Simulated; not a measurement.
Method: DFT PBE, scalar-relativistic, plane waves, PAW. All cells share a 420 eV cutoff and Γ-centred k meshes spaced at most about 0.3 Å⁻¹ (about 0.25 or finer for metals, 2π included). No spin polarisation in the final relaxations.

All energies are static (0 K, no zero-point motion).

Compare these two cells of Mg₃ZnTe₄, each relaxed at this level.

A.

```
CELL_PARAMETERS angstrom
5.93314 0.00000 0.00000
0.00000 5.93314 0.00000
0.00000 0.00000 5.93314
ATOMIC_POSITIONS crystal
Mg 0.50000 0.00000 0.50000
Mg 0.00000 0.50000 0.50000
Mg 0.50000 0.50000 0.00000
Zn 0.00000 0.00000 0.00000
Te 0.50000 0.50000 0.50000
Te 0.00000 0.50000 0.00000
Te 0.50000 0.00000 0.00000
Te 0.00000 0.00000 0.50000
```

B.

```
CELL_PARAMETERS angstrom
4.53318 0.00000 0.00000
0.00000 4.53318 0.00000
0.00000 0.00000 12.92369
ATOMIC_POSITIONS crystal
Mg 0.00000 0.00000 0.75663
Mg 0.50000 0.50000 0.50000
Mg 0.00000 0.00000 0.24337
Zn 0.50000 0.50000 0.00000
Te 0.50000 0.00000 0.62834
Te 0.00000 0.50000 0.37166
Te 0.50000 0.00000 0.11486
Te 0.00000 0.50000 0.88514
```

Question: Which would you expect to be lower, and how large is the difference?

Answer: B is lower, by 129 meV/atom. A has Mg and Zn ordered on rock salt sites, space group Pm-3m (No. 221), 26.1 Å³/atom and no gap on its mesh; B has Mg and Zn ordered on zinc blende sites, space group P-4m2 (No. 115), 33.2 Å³/atom and a gap of 1.82 eV. Counting Te atoms around Mg and Zn (those within 1.25 times the shortest such distance or 1.15 times the sum of covalent radii), A has Mg 6, Zn 6 and B has Mg 4, Zn 4. The lower one is the more open, so pressure narrows the difference. Both come from invented guesses.

These runs have no spin–orbit coupling, which can matter for Te. Kohn–Sham gaps at this level usually fall short of measured ones. The missing spin–orbit coupling can work the other way here. With atoms moved at random, P-4m2 came back. Other cells relaxed within their symmetry can be saddle points.

Run times: of two of the runs behind this (PBE cell relaxation; inputs of 8 atoms), the shorter took 47 s of wall time and the longer 71 s, on one thread of Intel Xeon 6975P-C (Granite Rapids). Launch command: `dft run input.yaml --threads 1 --pin off --max-ram 2560MiB --backend cpu --events-out ev --progress --plain --runs-dir out`. The hosts were shared, and the program was a development build.
